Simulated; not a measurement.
**Zn started at a second open point in wurtzite ZnO, 97 atoms, charge +2**

All numbers come from an electronic-structure code (PAW, plane waves, no spin–orbit coupling) at the single k point (¼, ¼, ¼) without its symmetry partners. The atoms were relaxed with PBEsol in a fixed cell; other functionals are single points on those atoms unless said otherwise. The valence top and gap of the host come from its small cell on a dense mesh, with the band extrema sought between the mesh points, lined up by the mean potential, PBEsol gap 0.70 eV, HSE06 gap 2.53 eV. The charge correction uses an assumed dielectric constant of 8.3.

Cell: a = 9.690 Å, b = 11.189 Å, c = 10.429 Å, α = 90.00°, β = 90.00°, γ = 90.00°.

Nearest atoms after relaxation, from the placed atom (for vacancies from the middle of the vacant sites): O at 2.01 Å, O at 2.02 Å, O at 2.02 Å, O at 2.35 Å, O at 2.36 Å, O at 2.40 Å, Zn at 2.42 Å, Zn at 2.42 Å.

Chemical potentials μ are those of reference phases of the elements at zero temperature by the same functional (the usual solids, diamond for C, grey Sn, and the molecules H2, N2, O2, F2, Cl2, Br2 and S8).

```
functional  E(defect) − E(host) − Σ nμ + q·E_VBM (eV)  monopole (eV)  alignment (eV)  formation energy at E_F = VBM (eV)  moment (μB)              wall time, shared host
    PBEsol                                      -0.81           0.94            0.18                                0.31  0 (no spin)  8.4 s on NVIDIA GB200 (relaxation)
```

(1) Estimate the formation energy and moment that HSE06 gives on these atoms.

HSE06 one-electron levels near the gap (the ten most localised at most), from the host's valence top, not corrected for the charge's images:

| level (eV) | spin | filling | atoms sharing it | element of the atom with most weight |
| --- | --- | --- | --- | --- |
| -0.28 | both | 2.00 | 59.5 | spread |
| -0.27 | both | 2.00 | 67.0 | spread |
| -0.07 | both | 2.00 | 60.2 | spread |
| 0.00 | both | 2.00 | 59.1 | spread |

All elements are taken at their own reference at once; growth conditions shift these energies, within the limits that competing phases set.

One k point and a cell of this size can leave errors of several tenths of an eV in such numbers.

## Answers

(1) -1.57 eV at E_F = VBM (-2.73 eV before the monopole term 0.94 eV and the alignment 0.22 eV), moment 0 (no spin).
